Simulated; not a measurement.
Theory: DFT PBE, scalar-relativistic, plane waves, PAW. All cells share a 420 eV cutoff and Γ-centred k meshes spaced at most about 0.3 Å⁻¹ (about 0.25 or finer for metals, 2π included). No spin polarisation.

Each guess is relaxed in cell and atoms at zero pressure, on a coarse mesh first where it starts far from rest and then on a converged one. The steps can't lower the symmetry of the start, but it can rise. Energies are static (0 K, no zero-point motion).

Two unrelaxed guesses for La₂Ge₂W:

A.

```
CELL_PARAMETERS angstrom
4.35183 0.00000 0.00000
-2.17592 3.76880 0.00000
0.00000 0.00000 7.59419
ATOMIC_POSITIONS crystal
La 0.00000 0.00000 0.18147
La 0.00000 0.00000 0.81853
Ge 0.33333 0.66667 0.50000
Ge 0.66667 0.33333 0.50000
W 0.00000 0.00000 0.50000
```

B.

```
CELL_PARAMETERS angstrom
-2.28008 2.28008 5.42017
2.28008 -2.28008 5.42017
2.28008 2.28008 -5.42017
ATOMIC_POSITIONS crystal
La 0.37650 0.37650 0.00000
La 0.62350 0.62350 0.00000
Ge 0.75000 0.25000 0.50000
Ge 0.25000 0.75000 0.50000
W 0.00000 0.00000 0.00000
```

Task: Where do they end, and which end is lower?

Result: B ends lower, by 38 meV/atom. A: P6/mmm at 24.9 Å³/atom → P6/mmm at 32.7 Å³/atom; B: I4/mmm at 22.5 Å³/atom → I4/mmm at 25.1 Å³/atom. Counting Ge atoms around La and W (those within 1.25 times the shortest such distance or 1.15 times the sum of covalent radii, 1.27 where that leaves under three; a plus sign parts nearer from farther groups; the shortest distance is added where it exceeds 1.18 times the sum of covalent radii), the end of A has La 6, W 6 and the end of B has La 4, W 8+16 from 5.1 Å. The end of B holds Ge–Ge nets (shortest 2.58 Å); in the end of A the shortest Ge–Ge distance is 2.69 Å, near bonding range too. End of A. Conventional cell: a = 4.655 Å, c = 8.722 Å. Around La lie 1 W at 2.59 Å, 1 La at 3.55 Å and 6 Ge at 3.73 Å; around Ge lie 3 W at 2.69 Å and 3 Ge at 2.69 Å; W is surrounded by 2 La at 2.59 Å and 6 Ge at 2.69 Å. End of B. Conventional cell: a = 3.649 Å, c = 18.863 Å. La is surrounded by 4 W at 3.17 Å, 4 Ge at 3.41 Å and 5 La at 3.65–3.68 Å; around Ge lie 4 Ge at 2.58 Å and 4 La at 3.41 Å; W is surrounded by 8 La at 3.17 Å and 4 W at 3.65 Å.

Ends held by symmetry can be saddle points. Neither end is the lowest form computed: that has space group P-3m1 (No. 164) and lies 0.44 eV/atom below the better end. Even the lowest of the cells shown lies +0.31 eV/atom against the elements. These runs have no spin–orbit coupling, which can matter for W.

Some structure types and database cells were kept out of the candidates from the start, so a known form may be missing.
